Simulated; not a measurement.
**Computed properties of Be2TeO (ordering on zincblende)**

All numbers come from a plane-wave code. Note: simulated data, non-magnetic, for a generated structure that need not be the stable one.

Be2TeO as one 4-atom ordering (P-4m2) on the zincblende lattice, relaxed with r2SCAN. The symmetry is P-4m2 (No. 115, tetragonal); a = 3.440 Å, c = 4.598 Å in the conventional setting, 13.61 Å³ an atom. O has 4 Be at 1.85 Å; Be has 2 O at 1.85 Å and 2 Te at 2.35 Å; Te has 4 Be at 2.35 Å.

On this one geometry the levels give:

| level | k mesh | gap (eV) | kind | edges | least direct gap (eV) |
| --- | --- | --- | --- | --- | --- |
| PBE | 8×8×6 | none (overlap 0.67) | – | – | – |
| PBE+SOC | 8×8×6 | none (overlap 0.44) | – | – | – |
| r2SCAN | 8×8×6 | none (overlap 0.55) | – | – | – |

All runs use a smearing of 0.02 eV.
Wave cutoffs: 420 eV, 500 eV (r2SCAN).
Points off the special ones are mesh points or PBE's searched band edges, reused at the other levels.

r2SCAN gives no gap: the lowest nominally empty band dips 0.55 eV below the top of the last filled one (its bottom at M–Γ (0.90 of the way from M), the top at R), so the cell is a metal or semimetal at this level. With PBE+SOC the bands overlap by 0.44 eV (counted from 1, band 26 peaks at R and band 27 bottoms out at M–Γ (0.90 of the way from M)): no gap.

No level opens a gap, but no hybrid is among them, and semilocal functionals can close a real gap.

Only the levels marked +SOC include spin-orbit coupling.

Time and hardware: 5 timed runs behind this (inputs of 4 atoms) needed 5.6 to 29 s of wall time each (median 23 s), on 2 threads (processor not recorded). For example: PBE band structure, 5.6 s; r2SCAN single point, 9.9 s; PBE relaxation, 28 s; r2SCAN relaxation, 29 s. Launch command: `dft run input.yaml --threads 2 --pin off --max-ram 2211MiB --backend cpu --events-out ev --progress --plain --runs-dir out`. This isn't a like-for-like benchmark. The program was a development build.
